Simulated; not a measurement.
**An added In started as a split pair with an In atom in zincblende InP, 65 atoms, charge +3**

All numbers come from an electronic-structure code (PAW, plane waves, no spin–orbit coupling) at the single k point (¼, ¼, ¼) without its symmetry partners. The atoms were relaxed with PBEsol in a fixed cell; other functionals are single points on those atoms unless said otherwise. The valence top and gap of the host come from its small cell on a dense mesh, with the band extrema sought between the mesh points, lined up by the mean potential, PBEsol gap 0.57 eV, HSE06 gap 1.44 eV, r²SCAN gap 1.11 eV. The charge correction uses an assumed dielectric constant of 12.5.

Relaxed structure:

```
CELL_PARAMETERS angstrom
11.75602 0.00000 0.00000
0.00000 11.75602 0.00000
0.00000 0.00000 11.75602
ATOMIC_POSITIONS crystal
In 0.00122 0.00106 0.00107
In 0.99772 0.99761 0.49717
In 0.99883 0.49784 0.99858
In 0.00448 0.50305 0.50253
In 0.49796 0.99869 0.99854
In 0.50319 0.00438 0.50251
In 0.50344 0.50330 0.00197
In 0.37728 0.37701 0.38459
In 0.25024 0.25012 0.00088
In 0.23372 0.23365 0.52079
In 0.25394 0.75378 0.99930
In 0.25107 0.75127 0.50302
In 0.75394 0.25375 0.99927
In 0.75136 0.25094 0.50301
In 0.75240 0.75225 0.00190
In 0.75647 0.75635 0.49911
In 0.25008 0.00328 0.24941
In 0.25372 0.99696 0.75565
In 0.23988 0.51603 0.23590
In 0.25029 0.50418 0.75047
In 0.75488 0.99864 0.25373
In 0.75211 0.00191 0.75214
In 0.75141 0.50412 0.25017
In 0.75755 0.49855 0.75643
In 0.00338 0.24997 0.24942
In 0.99710 0.25359 0.75562
In 0.99882 0.75469 0.25377
In 0.00207 0.75198 0.75215
In 0.51621 0.23968 0.23578
In 0.50431 0.25017 0.75047
In 0.50425 0.75131 0.25017
In 0.49871 0.75741 0.75640
In 0.52177 0.52174 0.51925
P 0.12615 0.12604 0.12463
P 0.11329 0.11315 0.63828
P 0.11670 0.63425 0.11723
P 0.12655 0.62789 0.62665
P 0.63445 0.11649 0.11718
P 0.62802 0.12642 0.62667
P 0.62736 0.62723 0.12563
P 0.64070 0.64052 0.64146
P 0.37646 0.37629 0.12892
P 0.37673 0.37660 0.62162
P 0.37641 0.87620 0.12855
P 0.37710 0.87754 0.62415
P 0.87630 0.37627 0.12855
P 0.87765 0.37694 0.62414
P 0.87688 0.87667 0.12608
P 0.87748 0.87734 0.62812
P 0.37476 0.13323 0.37711
P 0.37651 0.12819 0.87523
P 0.37834 0.62198 0.37736
P 0.37691 0.62525 0.87627
P 0.87649 0.12891 0.37583
P 0.87562 0.12590 0.87766
P 0.87727 0.62497 0.37700
P 0.87796 0.62789 0.87777
P 0.13331 0.37462 0.37714
P 0.12831 0.37638 0.87524
P 0.12904 0.87638 0.37584
P 0.12607 0.87543 0.87769
P 0.62204 0.37820 0.37734
P 0.62539 0.37675 0.87629
P 0.62512 0.87715 0.37699
P 0.62804 0.87780 0.87777
```

Chemical potentials μ are those of reference phases of the elements at zero temperature by the same functional (the usual solids, diamond for C, grey Sn, and the molecules H2, N2, O2, F2, Cl2, Br2 and S8).

```
functional  E(defect) − E(host) − Σ nμ + q·E_VBM (eV)  monopole (eV)  alignment (eV)  formation energy at E_F = VBM (eV)  moment (μB)            wall time, shared host
    PBEsol                                       0.89           1.25            0.17                                2.31  0 (no spin)  41 s on NVIDIA H100 (relaxation)
```

(1) Estimate the formation energy and moment that HSE06 gives on these atoms.

(2) How does the monopole term follow by hand for this cubic cell?

HSE06 one-electron levels near the gap (the ten most localised at most), from the host's valence top, not corrected for the charge's images:

| level (eV) | spin | filling | atoms sharing it | element of the atom with most weight |
| --- | --- | --- | --- | --- |
| -0.08 | both | 2.00 | 46.6 | spread |
| -0.08 | both | 2.00 | 46.7 | spread |
| 0.97 | both | 0.00 | 12.9 | In |

r²SCAN one-electron levels near the gap (the ten most localised at most), from the host's valence top, not corrected for the charge's images:

```tsv
level (eV)	spin	filling	atoms sharing it	element of the atom with most weight
-0.06	both	2.00	46.3	spread
-0.06	both	2.00	46.4	spread
0.62	both	0.00	13.4	In
```

All elements are taken at their own reference at once; growth conditions shift these energies, within the limits that competing phases set.

One k point and a cell of this size can leave errors of several tenths of an eV in such numbers.

## Answers

(1) 1.72 eV at E_F = VBM (0.26 eV before the monopole term 1.25 eV and the alignment 0.21 eV), moment 0 (no spin). r²SCAN gives 2.30 eV.

(2) q²·α·e²/(4πε₀)/(2εL) with the Madelung constant α = 2.837 and e²/4πε₀ = 14.40 eV·Å: 9 × 2.837 × 14.40 / (2 × 12.5 × 11.756) = 1.25 eV.
